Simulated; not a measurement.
## Cu started on a Si site in α-quartz SiO2, 72 atoms, charge −2

These are results of DFT, PBEsol, PAW, plane waves, not measurements.

Command:

```sh
dft run in.yaml --threads 8 --pin off --max-ram 118750MiB --runs-dir r --events-out ev --progress --plain --backend cuda --devices 0, --max-vram 170GiB
```

The input less its lattice and atoms (starting moments on atoms near the defect: 1 μB in all):

```yaml
crystal:
  symmetry: { detect: false }
kpoints:
  mp_grid: { grid: [1, 1, 1], shift: [0.25, 0.25, 0.25] }
hamiltonian:
  xc: pbesol
total_charge: -2
magnetization:
  spin_polarized: true
scf:
  occupations: { method: fermi_dirac, width: 0.01 }
relax:
  f_tol: 0.03
  max_steps: 80
  escape_saddle: false
  adjacent_minimum: "off"
output:
  forces: true
  eigenvalues: true
  populations: true
  charged_corrections: { epsilon: 4.5 }
```

Start:

```xyz
72
Lattice="9.9016 0.0000 0.0000 -4.9508 8.5751 0.0000 0.0000 0.0000 10.8859" Properties=species:S:1:pos:R:3 pbc="T T T"
Si    2.3323    0.0161    1.8156
Si   -2.5992    8.5591    7.3107
Si   -0.1684    4.2609    1.8124
Si   -0.1555    4.3029    7.2698
Si    2.3313    8.5662    1.8613
Si    2.3572    8.5598    7.2715
Si    4.7912    4.3002    1.7946
Si    4.7857    4.2815    7.2160
Si   -1.1681    2.0474    3.6563
Si   -1.1338    2.0343    9.0862
Si    6.2499    6.2914    3.6259
Si   -3.6346    6.3114    9.0787
Si    3.7782    2.0338    3.6368
Si    3.7559    2.0400    9.0911
Si    1.3161    6.2945    3.6121
Si    1.3366    6.3061    9.0792
Si    1.3335    2.2470    0.0046
Si   -1.1520    6.5480   10.8739
Si   -1.1730    6.5985    5.4673
Si    6.2776    2.2513   10.8634
Si    6.2432    2.2893    5.4400
Si    3.7739    6.5610    0.0083
Si    3.7650    6.5736    5.4506
Cu    1.3357    2.2352    5.4403
O     1.3811    1.1378    1.1534
O     1.4244    1.1415    6.5963
O    -1.1341    5.4038    1.1836
O    -1.0767    5.4524    6.5763
O     6.3180    1.1348    1.1875
O     6.3428    1.1426    6.6147
O     3.8570    5.4218    1.1427
O     3.8535    5.4406    6.5946
O     3.2456    0.6497    2.9653
O     3.2572    0.5976    8.4081
O     0.7815    4.9295    2.9506
O     0.7915    4.9060    8.4347
O     8.2445    0.6365    2.9558
O     8.2367    0.6338    8.4009
O     5.7573    4.9167    2.9837
O     5.7396    4.9141    8.4533
O     2.7703    2.5239    4.8096
O     2.7557    2.5153   10.2689
O     0.2755    6.8115    4.7608
O     0.3047    6.7781   10.2167
O     7.7315    2.5453    4.8190
O     7.7364    2.5515   10.2309
O     5.2216    6.7779    4.7891
O     5.2351    6.8001   10.2429
O     0.2679    1.7326    4.2841
O     0.2576    1.7572    9.7383
O    -2.1583    6.0135    4.2963
O    -2.1808    6.0363    9.7437
O     5.2661    1.7782    4.2783
O     5.2459    1.7684    9.7273
O     2.7301    6.0672    4.2874
O     2.7709    6.0759    9.7083
O    -1.0555    3.1464    2.4625
O    -1.0865    3.1430    7.8785
O    -3.5534    7.3804    2.4439
O    -3.5409    7.4185    7.8666
O     3.8830    3.1466    2.4412
O     3.8414    3.1549    7.8894
O     1.3456    7.4314    2.4635
O     1.3947    7.4161    7.8800
O     0.7845    3.6515    0.6426
O     0.7981    3.6314    6.0804
O    -1.6666    7.9251    0.6546
O    -1.6787    7.9870    6.0720
O     5.7265    3.6690    0.6553
O     5.7418    3.6560    6.1111
O     3.2606    7.9653    0.6509
O     3.2504    7.9603    6.1131
```

Steps:

```json
{"step": "start", "energy less the first (eV)": "0.000", "largest force component (eV/Å)": "9.998"}
{"step": "1", "energy less the first (eV)": "-3.534", "largest force component (eV/Å)": "5.257"}
{"step": "2", "energy less the first (eV)": "-5.828", "largest force component (eV/Å)": "0.961"}
{"step": "3", "energy less the first (eV)": "-6.346", "largest force component (eV/Å)": "0.427"}
{"step": "4", "energy less the first (eV)": "-6.424", "largest force component (eV/Å)": "0.339"}
{"step": "5", "energy less the first (eV)": "-6.530", "largest force component (eV/Å)": "0.238"}
{"step": "6", "energy less the first (eV)": "-6.545", "largest force component (eV/Å)": "0.141"}
{"step": "7", "energy less the first (eV)": "-6.550", "largest force component (eV/Å)": "0.090"}
{"step": "8", "energy less the first (eV)": "-6.555", "largest force component (eV/Å)": "0.070"}
{"step": "9", "energy less the first (eV)": "-6.557", "largest force component (eV/Å)": "0.013"}
{"step": "10", "energy less the first (eV)": "-6.557", "largest force component (eV/Å)": "0.013"}
```

End:

```
Si Cu O
1.0
     9.90164    0.00000    0.00000
    -4.95082    8.57507    0.00000
     0.00000    0.00000   10.88588
Si Cu O
23 1 48
Cartesian
  2.3944 0.0287 1.8369
  2.2067 0.1541 7.3325
  -0.2145 4.2628 1.8264
  -0.2915 4.4065 7.1913
  2.3340 8.5439 1.8634
  2.3529 8.5632 7.2684
  4.7992 4.2400 1.8272
  4.9044 4.1652 7.1648
  -0.9690 1.9890 3.5536
  -1.1749 2.0889 9.0482
  6.2377 6.3215 3.6173
  6.2314 6.2919 9.0223
  3.9617 1.9509 3.6935
  3.7976 1.9451 9.0589
  1.1551 6.3310 3.7201
  1.2696 6.2781 9.0587
  1.3275 2.3019 10.8852
  -1.1981 6.5389 10.8637
  -1.3187 6.6761 5.5531
  6.2605 2.2335 0.0222
  6.4409 2.1969 5.3312
  3.7373 6.4746 10.8854
  3.7338 6.4677 5.4433
  1.4355 2.4849 5.4432
  1.4669 1.1301 1.1042
  1.3135 1.4169 7.0523
  -1.1436 5.3794 1.1014
  -1.2722 5.6910 6.8447
  6.3594 1.1043 1.1739
  6.3718 1.0605 6.5038
  3.8173 5.3513 1.1661
  3.9174 5.2702 6.5116
  3.4190 0.6001 2.9382
  3.3396 0.5024 8.4968
  0.6252 4.9905 3.0015
  0.7411 4.9252 8.3758
  8.2929 0.5913 2.9464
  8.2138 0.6877 8.4095
  5.7701 4.9374 2.9217
  5.7820 4.8977 8.3277
  3.2515 2.3210 5.0422
  2.7546 2.5602 10.1555
  0.1435 6.8995 4.8572
  0.2752 6.7777 10.2385
  7.9621 2.3844 4.8283
  7.6929 2.5223 10.2309
  5.1204 6.7873 4.6860
  5.1920 6.6977 10.2164
  0.5710 1.8466 3.8344
  0.2420 1.8354 9.7818
  -2.2679 6.0494 4.3794
  -2.2239 6.0573 9.7115
  5.5652 1.7458 4.0385
  5.2280 1.6995 9.7863
  2.6059 6.0298 4.3732
  2.7242 5.9848 9.7181
  -1.2337 3.1441 2.3890
  -1.1900 3.2600 7.9447
  -3.5142 7.4605 2.4772
  -3.6348 7.4763 7.9395
  3.8918 3.1064 2.5111
  4.0093 3.0351 7.8830
  1.3504 7.4581 2.5578
  1.3861 7.4674 7.9636
  0.8381 3.6678 0.7279
  0.3881 3.9773 5.8443
  -1.6670 7.9239 0.6527
  -1.9168 8.0868 6.0573
  5.7303 3.6279 0.6487
  5.9032 3.5745 6.0276
  3.2052 7.8464 0.6695
  3.3167 7.8271 6.2024
```

The run converged.

Time: 11 s of wall time on one NVIDIA GB200 with 8 processor threads, on a host shared with other runs; peak host memory 2 GiB.

(1) How much energy did the relaxation gain, and which atom moved most?

The moment started at 1 μB and ended at 1.0 μB; no other spin state is shown. The one k point has no symmetry partners, which can distort the end along one axis.

## Answers

(1) 6.56 eV in 10 steps, from a start with small random displacements; atom 66 (O) moved 0.59 Å, the median atom 0.11 Å (drift of the whole cell removed).
